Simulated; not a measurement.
Theory: DFT PBE, scalar-relativistic, plane waves, PAW. All cells share a 420 eV cutoff and Γ-centred k meshes spaced at most about 0.3 Å⁻¹ (2π included). No spin polarisation.

Each guess is relaxed in cell and atoms at zero pressure, on a coarse mesh first where it starts far from rest and then on a converged one. The steps can't lower the symmetry of the start, but it can rise. Energies are static (0 K, no zero-point motion).

Two unrelaxed guesses for Y3AlN4:

A.

Space group I4/mmm (No. 139). a = 5.040 Å, b = 5.040 Å, c = 10.080 Å, α = 90.00°, β = 90.00°, γ = 90.00°
```json
{"atom": "Y", "site": "4d", "symmetry": "-4m2", "x": "0.0000", "y": "0.5000", "z": "0.2500"}
{"atom": "Y", "site": "2b", "symmetry": "4/mmm", "x": "0.5000", "y": "0.5000", "z": "0.0000"}
{"atom": "Al", "site": "2a", "symmetry": "4/mmm", "x": "0.0000", "y": "0.0000", "z": "0.0000"}
{"atom": "N", "site": "4c", "symmetry": "mmm.", "x": "0.0000", "y": "0.5000", "z": "0.0000"}
{"atom": "N", "site": "4e", "symmetry": "4mm", "x": "0.0000", "y": "0.0000", "z": "0.2500"}
```

B.

Space group Cmmm (No. 65). a = 7.127 Å, b = 10.080 Å, c = 3.564 Å, α = 90.00°, β = 90.00°, γ = 90.00°
```
atom  site  symmetry       x       y       z
   Y    4e     ..2/m  0.2500  0.2500  0.0000
   Y    2d       mmm  0.0000  0.0000  0.5000
  Al    2c       mmm  0.5000  0.0000  0.5000
   N    4g       2mm  0.7500  0.0000  0.0000
   N    4j       m2m  0.5000  0.7500  0.5000
```

**Question.** Do they relax into the same structure? If not, which is lower?

**Answer.** No. B ends lower, by 18 meV/atom. A: I4/mmm at 16.0 Å³/atom → I4/mmm at 13.5 Å³/atom; B: Cmmm at 16.0 Å³/atom → Cmmm at 13.4 Å³/atom. Counting N atoms around Al and Y (those within 1.25 times the shortest such distance or 1.15 times the sum of covalent radii; a plus sign parts nearer from farther groups), the end of A has Y 6, Al 2+4 and the end of B has Y 6, Al 4+2. End of A. Conventional cell: a = 4.817 Å, c = 9.306 Å. Y on a site of symmetry -4m2 has 6 N at 2.33–2.42 Å, 4 Al at 3.35 Å and 8 Y at 3.35–3.41 Å; Al is surrounded by 2 N at 2.13 Å, 4 N at 2.41 Å and 12 Y at 3.35–3.41 Å; around N on a site of symmetry mmm lie 4 Y at 2.33–2.41 Å and 2 Al at 2.41 Å; 2 more sites not described. End of B. Conventional cell: a = 6.653 Å, b = 9.675 Å, c = 3.335 Å. Around Y on a site of symmetry 2/m lie 6 N at 2.36–2.42 Å, 8 Y at 3.33–3.38 Å and 4 Al at 3.38 Å; Al has 4 N at 2.24 Å, 2 N at 2.45 Å, 10 Y at 3.33–3.38 Å and 2 Al at 3.34 Å; N on a site of symmetry 2mm has 2 Al at 2.24 Å and 4 Y at 2.42–2.48 Å; 2 more sites not described.

Cells without such a test can be saddle points. Shaken at random and relaxed again, the end of A falls into a cell with Y and Al ordered on rock salt sites, space group Fmm2 (No. 42), 63 meV/atom lower and the lowest form computed, so it is a saddle point or a shallow minimum. Some structure types and database cells were kept out of the candidates from the start, so a known form may be missing.
